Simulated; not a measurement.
# ZnS (P6_3mc): band structure from a Python script

The task is a band structure, for ZnS (P6_3mc).

Program: the Python package of the program. Level of theory: DFT PBE, plane waves, PAW. These are calculated values, not measurements.

**The experiment to reproduce.**

From a printed reference work, monograph, for a bulk crystal of ZnS at 4 K: band gap 3.911 eV (direct).

The results are compared with them further down.

## (1) The system

It takes space group P6_3mc (No. 186, hexagonal). The conventional cell has a = 3.811 Å, b = 3.811 Å, c = 6.234 Å, α = 90.00°, β = 90.00°, γ = 120.00°. Zn (site symmetry 3m) has 4 S at 2.31 to 2.40 Å as nearest neighbours. Around S (site symmetry 3m) lie 4 Zn at 2.31 to 2.40 Å.

The script holds or builds the structure itself.

## (2) Script

The input, bands_zns.py:

```python
import sys

import dft as az
import numpy as np


def main() -> None:
    vectors = np.array([
        [3.811, 0.0, 0.0],
        [-1.9055, 3.30042, 0.0],
        [0.0, 0.0, 6.234],
    ])
    structure = (
        az.Lattice.of(vectors)
        .atom("Zn", [1 / 3, 2 / 3, 0.0])
        .atom("Zn", [2 / 3, 1 / 3, 0.5])
        .atom("S", [1 / 3, 2 / 3, 0.385])
        .atom("S", [2 / 3, 1 / 3, 0.885])
    )

    path = [
        ("G", (0.0, 0.0, 0.0)),
        ("M", (0.5, 0.0, 0.0)),
        ("K", (0.33333, 0.33333, 0.0)),
        ("G", (0.0, 0.0, 0.0)),
        ("A", (0.0, 0.0, 0.5)),
        ("L", (0.5, 0.0, 0.5)),
    ]
    calculation = (
        structure.calculation()
        .functional(az.Functional.PBE)
        .kpoints(6, 6, 3)
        .occupations("fixed")
        .basis(38 * az.Ry)
        .band_structure([point for _, point in path], intervals=6)
        .scf(extra_bands=6)
    )
    try:
        res = calculation.run(threads=1, backend="cpu")
    except az.NonConvergedError as error:
        sys.exit(f"no convergence: {error}")
    except az.RefusalError as error:
        sys.exit(f"input refused: {error}")
    data = res.report

    print(f"free energy      {data['free_energy_ev']:.5f} eV")
    print(f"per atom         {data['free_energy_ev'] / len(res.lattice.sites):.5f} eV")
    print(f"SCF iterations   {data['n_iterations']}  (converged: {data['converged']})")

    bands = res.band_structure()
    fermi = bands.fermi_energy_ev
    print(f"zero of the bands: {fermi:.3f} eV, the Fermi level found on the SCF mesh")
    levels = bands.channels[0].eigenvalues_ev - fermi
    filled = round(data["n_electrons"]) // 2
    valence, conduction = levels[:, filled - 1], levels[:, filled]
    print("k (fractions)              top valence  bottom conduction (eV)")
    for k, lo, hi in zip(bands.kpoints_frac, valence, conduction):
        print(f"{k[0]:7.3f} {k[1]:7.3f} {k[2]:7.3f} {lo:12.3f} {hi:13.3f}")
    print(f"on this path: least direct gap {np.min(conduction - valence):.3f} eV, least gap {conduction.min() - valence.max():.3f} eV")


if __name__ == "__main__":
    main()
```

## (3) The calls as engine input

The engine receives this input:

```yaml
crystal:
  lattice:
    - [3.811, 0.0, 0.0]
    - [-1.9055, 3.30042, 0.0]
    - [0.0, 0.0, 6.234]
  atoms:
    - { symbol: Zn, position: [0.3333333333333333, 0.6666666666666666, 0.0] }
    - { symbol: Zn, position: [0.6666666666666666, 0.3333333333333333, 0.5] }
    - { symbol: S, position: [0.3333333333333333, 0.6666666666666666, 0.385] }
    - { symbol: S, position: [0.6666666666666666, 0.3333333333333333, 0.885] }
basis:
  ecutwfc: 517.016338673772
kpoints:
  mp_grid:
    grid: [6, 6, 3]
  band_path:
    path:
      - [0.0, 0.0, 0.0]
      - [0.5, 0.0, 0.0]
      - [0.33333, 0.33333, 0.0]
      - [0.0, 0.0, 0.0]
      - [0.0, 0.0, 0.5]
      - [0.5, 0.0, 0.5]
    npoints: 6
hamiltonian:
  xc: pbe
scf:
  n_extra_bands: 6
  occupations:
    method: fixed
```

## (4) The run

On the command line:

```
$ python bands_zns.py
```

What it wrote:

```text
free energy      -8445.42159 eV
per atom         -2111.35540 eV
SCF iterations   6  (converged: True)
zero of the bands: 5.866 eV, the Fermi level found on the SCF mesh
k (fractions)              top valence  bottom conduction (eV)
  0.000   0.000   0.000        0.000         2.248
  0.083   0.000   0.000       -0.057         2.665
  0.167   0.000   0.000       -0.234         3.384
  0.250   0.000   0.000       -0.511         3.943
  0.333   0.000   0.000       -0.751         3.829
  0.417   0.000   0.000       -0.921         3.666
  0.500   0.000   0.000       -0.982         3.611
  0.472   0.056   0.000       -1.077         3.774
  0.444   0.111   0.000       -1.321         4.217
  0.417   0.167   0.000       -1.612         4.778
  0.389   0.222   0.000       -1.811         4.636
  0.361   0.278   0.000       -1.993         4.512
  0.333   0.333   0.000       -2.211         4.466
  0.278   0.278   0.000       -1.706         4.663
  0.222   0.222   0.000       -1.168         5.019
  0.167   0.167   0.000       -0.679         4.422
  0.111   0.111   0.000       -0.305         3.646
  0.056   0.056   0.000       -0.076         2.776
  0.000   0.000   0.000        0.000         2.248
  0.000   0.000   0.083       -0.027         2.399
  0.000   0.000   0.167       -0.073         2.746
  0.000   0.000   0.250       -0.145         3.125
  0.000   0.000   0.333       -0.237         3.274
  0.000   0.000   0.417       -0.342         3.402
  0.000   0.000   0.500       -0.452         3.508
  0.083   0.000   0.500       -0.548         3.853
  0.167   0.000   0.500       -0.796         4.392
  0.250   0.000   0.500       -1.105         4.296
  0.333   0.000   0.500       -1.392         3.949
  0.417   0.000   0.500       -1.571         3.699
  0.500   0.000   0.500       -1.530         3.612
on this path: least direct gap 2.248 eV, least gap 2.248 eV
```

Wall time 7.6 s (1 thread of Arm Neoverse V1, shared host); peak memory 0.37 GiB.

Lines on the test bed's own set-up are left out of the output.

## (5) The run's own record

From the engine's report, whether the script printed it or not:

| item | value |
| --- | --- |
| SCF cycles in all | 6 |
| k-points solved | 14 |
| plane waves | 2093 |
| bands | 24 |
| valence electrons | 36 |
| free energy (eV) | -8445.42159 |
| Fermi level (eV) | 5.866 |
| lowest empty less highest filled level on the mesh, by band count (eV) | 2.248 |

## (6) Bands along the path

The run's results hold a band table, bands.tsv.

bands.tsv at the labelled points (eV, zero at the valence-band top; the bands nearest the gap):

```tsv
point	band 15	band 16	band 17	band 18	band 19	band 20	band 21	band 22
Γ	-0.86	-0.01	-0.01	0.00	2.25	2.99	6.28	6.28
M	-3.16	-2.25	-1.56	-0.98	3.61	4.26	5.17	7.11
K	-3.87	-2.21	-2.21	-2.21	4.47	5.91	5.91	7.88
Γ	-0.86	-0.01	-0.01	0.00	2.25	2.99	6.28	6.28
A	-0.45	-0.45	-0.45	-0.45	3.51	3.51	6.70	6.70
L	-1.66	-1.66	-1.53	-1.53	3.61	3.61	5.13	5.13
```

Highest filled and lowest empty level along the path:

```
distance (1/Å)  highest filled (eV)  lowest empty (eV)
          0.00                 0.00               2.25
          0.63                -0.75               3.83
          1.14                -1.32               4.22
          1.50                -2.21               4.47
          2.23                -0.30               3.65
          2.77                -0.07               2.75
          3.10                -0.45               3.51
          3.74                -1.39               3.95
```

## (7) What came out

| quantity | value |
| --- | --- |
| free energy | -8445.4216 eV (-2111.3554 eV/atom) |
| gap on the path | 2.25 eV, direct |
| valence top / conduction bottom | at Γ / at Γ |

In words: The path gives a gap of 2.25 eV, direct (valence top at Γ, conduction bottom at Γ); points off the path could narrow it. Against the measured gap of ZnS, 3.911 eV (direct; 4 K; a printed reference work, monograph), the calculated 2.25 eV is off by -42.5 %. Semilocal functionals underestimate gaps, which is the main cause of such a shortfall; excitons and temperature, left out, lower measured gaps and so can't explain it. What to keep in mind:
- Along an axis with an odd division the mesh misses the point at one half; a gap read on a finite mesh is an upper bound on this functional's gap.
- The Fermi level of a run with fixed occupations marks the highest occupied state on its mesh, not mid-gap.
- Levels are Kohn-Sham eigenvalues on this mesh.
